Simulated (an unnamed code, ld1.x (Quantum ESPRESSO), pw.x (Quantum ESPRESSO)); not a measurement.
## Be: does the TM potential hold in the solid?

```json
{"Element": "Be", "Generator": "ld1.x (Quantum ESPRESSO) 7.5", "Type": "norm-conserving Troullier–Martins (Kleinman–Bylander form)", "Functional": "PBEsol", "Relativity": "scalar-relativistic", "Frozen core": "[He]", "Valence charge": "2", "Reference configuration": "2s2 2p0", "Partial waves": "2p (bound, empty): rc 4.20 bohr; 3d channel at 2.14 Ry: rc 4.45 bohr; 2s (bound): rc 1.45 bohr", "Local potential": "the s channel", "Core correction": "Bessel-smoothed model core, default radius (core density twice the valence density)"}
```

Crystal test: fcc Be in pw.x 7.5, no spin, 18³ k-points, Fermi–Dirac smearing 0.01 Ry, cutoffs 50/200 Ry. The reference is all-electron LAPW (unnamed code) with the same functional, mesh and smearing; V0 and B0 come from Birch–Murnaghan fits to the pressures at five volumes. Errors are pseudo minus all-electron; Δ is the rms difference of the E(V) curves that follow from these fits, minima aligned, over ±6 % about the mean V0. Mesh and smearing are coarse, so the numbers serve the comparison and aren't converged zero-temperature values; the lattice is a test structure that the element need not adopt.

All-electron: a0 = 3.149 Å (V0 = 7.81 Å³/atom), B0 = 120.1 GPa.

Task: How far does the potential miss the all-electron equation of state?

Result: converged, but broken (pressure over 100 GPa off). The pressure does not cross zero within the volumes sampled, so no fit is given. The largest radius (4.45 bohr) exceeds half the bond length (2.11 bohr), so the spheres overlap, which is one possible source of error among others. The logarithmic derivative shows an extra or strongly shifted pseudo pole above the reference energy (d near 3.46 Ry). A pressure error of this size marks a broken potential; the numbers have no physical meaning.

```csv
V (Å³/atom),P all-electron (GPa),P pseudo (GPa)
7.446,6.20,680.88
7.642,2.70,652.64
7.838,-0.43,628.54
8.034,-3.24,605.76
8.230,-5.76,584.73
```

Task: At the middle volume, how do free energy and pressure move when the wave cutoff is lowered (ecutrho kept at four times it)?

Result:

| cutoff (Ry) | shift of F (meV/atom) | shift of P (GPa) |
| --- | --- | --- |
| 22 | +33.7 | -1.67 |
| 30 | +11.6 | -0.72 |
| 40 | +2.3 | -0.28 |

Input at the middle volume:

```
&control
  calculation='scf', prefix='x', pseudo_dir='./', outdir='./tmp', tstress=.true., disk_io='low'
/
&system
  ibrav=0, nat=1, ntyp=1, ecutwfc=50, ecutrho=200, nbnd=8,
  occupations='smearing', smearing='fd', degauss=0.01
/
&electrons
  conv_thr=1e-09, mixing_beta=0.4, electron_maxstep=70
/
ATOMIC_SPECIES
Be 1.0 Be.UPF
CELL_PARAMETERS angstrom
  0.00000000 1.57661294 1.57661294
  1.57661294 0.00000000 1.57661294
  1.57661294 1.57661294 0.00000000
ATOMIC_POSITIONS crystal
Be 0.0000 0.0000 0.0000
K_POINTS automatic
18 18 18 0 0 0
```

```bash
pw.x < Be.scf.in > Be.scf.out
```

Lines of the output:

```
Message from routine setup:
     using ibrav=0 with symmetry is DISCOURAGED, use correct ibrav instead
     lattice parameter (alat)  =       4.2135  a.u.
     unit-cell volume          =      52.8934 (a.u.)^3
     number of electrons       =         2.00
     number of Kohn-Sham states=            8
     kinetic-energy cutoff     =      50.0000  Ry
     charge density cutoff     =     200.0000  Ry
     scf convergence threshold =      1.0E-09
     Exchange-correlation= PBESOL
     number of k points=   195  Fermi-Dirac smearing, width (Ry)=  0.0100
     iteration #  1     ecut=    50.00 Ry     beta= 0.40
     c_bands:  1 eigenvalues not converged
     c_bands:  2 eigenvalues not converged
     c_bands:  1 eigenvalues not converged
     c_bands:  1 eigenvalues not converged
     c_bands:  1 eigenvalues not converged
     c_bands:  1 eigenvalues not converged
     c_bands:  1 eigenvalues not converged
     c_bands:  1 eigenvalues not converged
     total energy              =      -1.00993461 Ry
     estimated scf accuracy    <       0.00802932 Ry
     iteration #  2     ecut=    50.00 Ry     beta= 0.40
     total energy              =      -1.01074224 Ry
     estimated scf accuracy    <       0.00284855 Ry
     iteration #  3     ecut=    50.00 Ry     beta= 0.40
     [... 2 repeated lines left out ...]
     total energy              =      -1.01082961 Ry
     estimated scf accuracy    <       0.00000094 Ry
     iteration #  4     ecut=    50.00 Ry     beta= 0.40
     [... 132 repeated lines left out ...]
     total energy              =      -1.01089708 Ry
     estimated scf accuracy    <       0.00000058 Ry
     iteration #  5     ecut=    50.00 Ry     beta= 0.40
     [... 34 repeated lines left out ...]
     total energy              =      -1.01089728 Ry
     estimated scf accuracy    <       0.00000071 Ry
     iteration #  6     ecut=    50.00 Ry     beta= 0.40
     [... 9 repeated lines left out ...]
     total energy              =      -1.01089730 Ry
     estimated scf accuracy    <       0.00000002 Ry
     iteration #  7     ecut=    50.00 Ry     beta= 0.40
     [... 2 repeated lines left out ...]
     total energy              =      -1.01089730 Ry
     estimated scf accuracy    <          7.5E-09 Ry
     iteration #  8     ecut=    50.00 Ry     beta= 0.40
     [... 1 repeated lines left out ...]
     total energy              =      -1.01089731 Ry
     estimated scf accuracy    <          3.1E-09 Ry
     iteration #  9     ecut=    50.00 Ry     beta= 0.40
     [... 1 repeated lines left out ...]
     the Fermi energy is    27.1343 ev
!    total energy              =      -1.01089731 Ry
     estimated scf accuracy    <          2.2E-10 Ry
     smearing contrib. (-TS)   =      -0.00100929 Ry
     The total energy is F=E-TS. E is the sum of the following terms:
     one-electron contribution =       4.24188440 Ry
     hartree contribution      =       0.00934773 Ry
     xc contribution           =      -2.18337737 Ry
     ewald contribution        =      -3.07774277 Ry
     convergence has been achieved in   9 iterations
          total   stress  (Ry/bohr**3)                   (kbar)     P=     6285.44
```

The run at the middle volume (195 k-points, 9 iterations) took about 6.8 s on one core of a shared host (Neoverse-V2, 96 threads, 742 GiB, load 62).
